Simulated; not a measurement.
The cell is KAgBr2, ordered on the rocksalt lattice (R-3m) with 4 atoms a cell; cell and atoms were relaxed with r2SCAN. The symmetry is R-3m (No. 166, trigonal); conventional cell a = 4.371 Å, c = 21.208 Å, 29.25 Å³ an atom. Around K lie 6 Br at 3.24 Å; around Ag lie 6 Br at 2.94 Å; around Br lie 3 Ag at 2.94 Å and 3 K at 3.24 Å.

The questions ask for values computed with an electronic-structure code on this geometry. Values at 0 K without nuclear motion; no magnetic order is allowed, and the phase may be a hypothetical one.

Q: Is there a gap with r2SCAN, and of what kind?

A: The r2SCAN gap is indirect, 2.83 eV (T to Γ), below the direct gap of 2.95 eV at Γ.

Q: Estimate the gap with PBE on 8×8×8.

A: PBE gives an indirect gap of 2.25 eV, from T to Γ; the least direct gap is 2.37 eV at Γ. The gap differs by -0.58 eV from r2SCAN's.

Q: What does PBE+SOC give for the gap (8×8×8 mesh)?

A: The PBE+SOC gap is indirect, 2.17 eV (T to Γ), below the direct gap of 2.30 eV at Γ. Spin-orbit coupling itself accounts for -0.08 eV. The gap differs by -0.66 eV from r2SCAN's.

Q: What do these levels agree on?

A: Spin-orbit coupling moves the least or the direct gap by up to 0.08 eV, so it is at the margin where a tenth of an eV counts. Among these functionals the gap stays indirect.

Only the levels marked +SOC include spin-orbit coupling.

Run times: 5 timed runs behind this (inputs of 4 atoms) took 19 s to 1.7 min of wall time each (median 49 s), on 2 threads of Intel Xeon at 2.5 GHz (Skylake/Cascade Lake). Among them: PBE band structure, 19 s; r2SCAN single point, 31 s; PBE relaxation, 49 s; r2SCAN relaxation, 72 s. This isn't a like-for-like benchmark. The hosts were shared, and the program was a development build.
